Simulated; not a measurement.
# GaN: the cell at several levels of theory

One table from this session's results is given with a row withheld; the runs are named, their logs left out.

Code: an electronic-structure code. PAW datasets, plane waves, zero pressure. (Calculated; spin-unpolarised; the phase may be known or hypothetical.)

### Starting point

In-plane lattice: a = 2.965 Å, b = 2.965 Å, γ = 120.0°; thickness between the outer nuclei 0.40 Å. Ga has 3 N at 1.76 Å; N has 3 Ga at 1.76 Å.

Structure file:

```cif
data_structure
_symmetry_space_group_name_H-M 'P 1'
_symmetry_Int_Tables_number 1
_cell_length_a 2.9649
_cell_length_b 2.9649
_cell_length_c 16.0000
_cell_angle_alpha 90.000
_cell_angle_beta 90.000
_cell_angle_gamma 120.000
_cell_volume 121.81
loop_
_atom_site_label
_atom_site_type_symbol
_atom_site_fract_x
_atom_site_fract_y
_atom_site_fract_z
_atom_site_occupancy
Ga1 Ga 0.33333 0.66667 0.50000 1
N1 N 0.66667 0.33333 0.52500 1
```
Periodic in the plane only; c spans the vacuum.

Set-up of the first run:

input.yaml reads:

```yaml
crystal:
  lattice:
    - [2.9648888402, 0.0, 0.0]
    - [-1.4824444201, 2.567669055, 0.0]
    - [0.0, 0.0, 16.0]
  atoms:
    - { symbol: Ga, position: [0.3333333333, 0.6666666667, 0.5] }
    - { symbol: "N", position: [0.6666666667, 0.3333333333, 0.525] }
  periodic: [true, true, false]
kpoints:
  mp_grid: { grid: [12, 12, 1] }
hamiltonian:
  xc: pbe
scf:
  occupations: { method: fermi_dirac, width: 0.02 }
relax:
  f_tol: 0.005
  cell: {}
output:
  write_density: true
  write_potential: true
  elf: true
  volumetric_format: npy
```

Among the steps run: Relaxing with PBE; Relaxation with r2SCAN; PBEsol: cell and atoms; LDA: cell and atoms; Relaxation with HSE06.

One of the session's tables, all rows but one given; the rest of the session is left out.

```
 level  a (Å)  area (Å²/atom)
   PBE      ?               ?
r2SCAN  3.181           4.381
PBEsol  3.182           4.385
   LDA  3.154           4.307
 HSE06  3.182           4.385
```

**Question.** Estimate the row for PBE.

**Answer.** a (Å): 3.212; area (Å²/atom): 4.468. In the column «a (Å)» it is the highest.

The first relaxation changed the area by +17.4 % from the start. LDA gives the smallest cell and PBE the largest; they differ by 3.7 % in area, a mean of 1.8 % in length. The meshes differ: PBE 12×12×1, r2SCAN 12×12×1, PBEsol 12×12×1, LDA 12×12×1, HSE06 6×6×1.

Limits of these values: Warnings in the runs' records: band table not solved further, structure snapped to symmetry, slab cell height set, xc potential rough in thin density.

Wall times with 2 atoms in the input: PBEsol relaxation, 3.7 s; LDA relaxation, 4.8 s; r2SCAN relaxation, 4.9 s; PBE relaxation, 6.6 s; HSE06 relaxation, 30 s. They ran on one NVIDIA H100 GPU, with 2 threads of AMD EPYC 7R13 (Zen 3). Each time covers all that its run computed. The hosts were shared, so the times are rough. The program was a development build.
